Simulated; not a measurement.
LaPtSO, relaxation

input.yaml:

```yaml
crystal:
  lattice:
    - [3.96644339, -0.000397, 0.00531025]
    - [-0.000397, 4.01922306, -0.02626799]
    - [0.01185111, -0.05862602, 8.56803384]
  atoms:
    - { symbol: Pt, position: [0.748032, 0.245261, 0.501658] }
    - { symbol: Pt, position: [0.230333, 0.761237, 0.501146] }
    - { symbol: O, position: [0.754336, 0.244084, 0.003562] }
    - { symbol: O, position: [0.250122, 0.753548, 0.001613] }
    - { symbol: S, position: [0.249885, 0.2455, 0.692928] }
    - { symbol: S, position: [0.743466, 0.741648, 0.308068] }
    - { symbol: La, position: [0.257146, 0.251896, 0.130405] }
    - { symbol: La, position: [0.755314, 0.747327, 0.864776] }
kpoints:
  mp_grid: { grid: [5, 5, 2], shift: [0.0, 0.0, 0.5] }
magnetization:
  spin_polarized: false
scf:
  occupations: { method: cold, width: 0.05 }
  lower_state_search: "off"
hamiltonian:
  pseudopotentials: { kind: paw }
  xc: r2scan
basis:
  ecutwfc: 500
  fft_grid_basis: typed
relax:
  max_steps: 60
  f_tol: 0.03
output:
  forces: true
  stress: true
  eigenvalues: true
  populations: true
  elf: true
  write_potential: true
  volumetric_format: npy
  dos:
    e_range: [-12, 8]
    de: 0.05
    projected: { site_lists: { La: [La], O: [O], Pt: [Pt], S: [S] } }
  bader: false
checkpoint:
  read: saved_state
```

The command:

```bash
dft run input.yaml --threads 2 --pin off --max-ram 2560MiB --backend cpu --events-out ev --progress --plain --runs-dir out
```

Origin of the cell: a known structure type with other elements, at an estimated volume, so it need not be a known compound.

The saved state is a converged single point of the same cell.

Steps:

```tsv
step	ΔF (meV/atom)	max force component (eV/Å)	SCF iterations	step was
1	0.0	2.979	8	accepted
2	-36.5	1.291	8	accepted
3	-84.6	0.981	9	accepted
4	-133.6	0.926	8	accepted
5	-117.1	2.101	9	rejected
6	-150.2	0.761	12	accepted
7	-168.9	0.702	7	accepted
8	-170.5	0.895	7	accepted
9	-179.1	0.099	7	accepted
10	-179.2	0.047	8	accepted
11	-179.3	0.028	7	accepted
```

Before:

Space group P1 (No. 1); the run's cell has a = 3.966 Å, b = 4.019 Å, c = 8.568 Å, α = 90.77°, β = 89.84°, γ = 90.01°. Shortest distances: La–O 2.25 Å, Pt–S 2.53 Å, Pt–Pt 2.73 Å, O–O 2.78 Å, La–S 3.14 Å, O–S 3.27 Å.

The relaxed structure.

Space group P1 (No. 1); the run's cell has a = 3.966 Å, b = 4.019 Å, c = 8.568 Å, α = 90.77°, β = 89.84°, γ = 90.01°. Shortest distances: La–O 2.32 Å, Pt–S 2.33 Å, O–O 2.82 Å, Pt–Pt 2.94 Å, La–S 3.06 Å, La–Pt 3.12 Å.

```xyz
8
Lattice="3.9664 -0.0004 0.0053 -0.0004 4.0192 -0.0263 0.0119 -0.0586 8.5680" Properties=species:S:1:pos:R:3 pbc="T T T"
Pt    2.9765    1.2484    4.7080
Pt    0.9905    3.2444    3.8401
O     2.9691    0.9698   -0.0359
O     0.9856    2.9774    0.0274
S     0.9928    0.7456    5.8470
S     2.9735    2.7782    2.7083
La    0.9850    0.9728    1.2274
La    2.9817    2.9245    7.3340
```

| Quantity | Value |
| --- | --- |
| Free energy lowered by | 179.3 meV/atom |
| Final pressure | 6.32 GPa |
| Relaxation steps listed | 11 |
| Gap on the mesh | none (metal) |

Caveats: no moments, though an odd count or open d shells may carry them; no spin-orbit coupling, though heavy elements are present; the SCF threshold is looser than advised for a stress; the k mesh is coarse if the cell is a metal.

The run took 190 s of wall time on 2 CPU thread(s) of a shared host, from a saved density.
